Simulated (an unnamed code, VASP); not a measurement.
**One calculation of CuH5, two programs**

File INCAR:

```
PREC     = Accurate       # precision mode
ENCUT    = 600            # plane-wave cutoff, eV
EDIFF    = 1E-6           # SCF threshold, eV
ISMEAR   = 0              # smearing method
SIGMA    = 0.1            # smearing width, eV
LREAL    = F              # projectors in reciprocal space
LASPH    = T              # aspherical terms in the spheres
NELM     = 100            # most SCF steps
ALGO     = Normal         # electronic algorithm
ISIF     = 3              # what is computed and relaxed
LWAVE    = F              # write WAVECAR
LCHARG   = F              # write CHGCAR
GGA      = PE             # functional
IBRION   = 2              # ionic algorithm
NSW      = 90             # ionic steps
EDIFFG   = -0.04          # ionic threshold
```

KPOINTS

```
regular mesh
0
Gamma
  6 6 6
```

Contents of POSCAR:

```
CuH5
1.0
    0.0000000000      3.0680047100      3.0680047100
    3.0680047100      0.0000000000      3.0680047100
    3.0680047100      3.0680047100      0.0000000000
Cu H
1 5
Direct
    0.0000000000      0.0000000000      0.0000000000
    0.2500000000      0.2500000000      0.2500000000
    0.1250000000      0.6250000000      0.6250000000
    0.6250000000      0.6250000000      0.6250000000
    0.6250000000      0.1250000000      0.6250000000
    0.6250000000      0.6250000000      0.1250000000
```

Input for the unnamed code:

```yaml
crystal:
  lattice:
    - [0.0, 3.06800471, 3.06800471]
    - [3.06800471, 0.0, 3.06800471]
    - [3.06800471, 3.06800471, 0.0]
  atoms:
    - { symbol: Cu, position: [0.0, 0.0, 0.0] }
    - { symbol: H, position: [0.25, 0.25, 0.25] }
    - { symbol: H, position: [0.125, 0.625, 0.625] }
    - { symbol: H, position: [0.625, 0.625, 0.625] }
    - { symbol: H, position: [0.625, 0.125, 0.625] }
    - { symbol: H, position: [0.625, 0.625, 0.125] }
basis:
  ecutwfc: 420
kpoints:
  mp_grid: { grid: [6, 6, 6] }
hamiltonian:
  xc: pbe
scf:
  occupations: { method: gaussian, width: 0.1 }
  lower_state_search: "off"
output:
  forces: true
  stress: true
  eigenvalues: true
relax:
  adjacent_minimum: "off"
  f_tol: 0.04
  max_steps: 70
  cell: { stress_tol: 0.4 }
```

Change from the starting cell: species swapped into the ZrNi5 type (F-43m, No. 216).

Alike in both runs: task relaxation of cell and atoms; functional PBE; k mesh 6 × 6 × 6; occupations gaussian, width 0.1 eV; no spin polarisation.

|  | VASP | unnamed code |
| --- | --- | --- |
| version | VASP 6.6.1 | unnamed code |
| potentials or method | VASP PAW PBE potentials, release 64 (Cu, H) | scalar-relativistic, plane waves, PAW |
| plane-wave cutoff (eV) | 600 | 420 |
| valence electrons in the cell | 16 | 24 |

|  | VASP | unnamed code | unnamed code less VASP |
| --- | --- | --- | --- |
| gap on the k mesh at the Fermi level, each at its own relaxed structure (eV) | none | none | - |
| relaxed volume (Å³/atom) | 4.79 | 4.80 | +0.010 |
| relaxed cell length with the largest relative difference (Å) | 3.438 | 3.440 | +0.0024 |
| energy change over the relaxation (meV/atom) | -555 | -557 | -2.0 |

A gap of «none» marks a metal or a gap that the smearing closes. The two sets of potentials don't hold the same shells in valence.

Caveats: the volume moved by over 15 %.

How long it took:

|  | unnamed code | VASP |
| --- | --- | --- |
| wall time | 16 s | not given |
| run on | 1 thread | 1 core |
| processor | Arm Neoverse V1 | Intel Xeon Platinum 8375C (Ice Lake) |
| launch command | `dft run input.yaml --threads 1 --pin off --max-ram 2048MiB --backend cpu --events-out ev --progress --plain --runs-dir out` | `mpirun -np 1 vasp_std > vasp.out` |

Each run was timed once on a shared host, so it is rough. The unnamed code's time covers its whole relaxation, of 9 steps. The unnamed code was a development build.
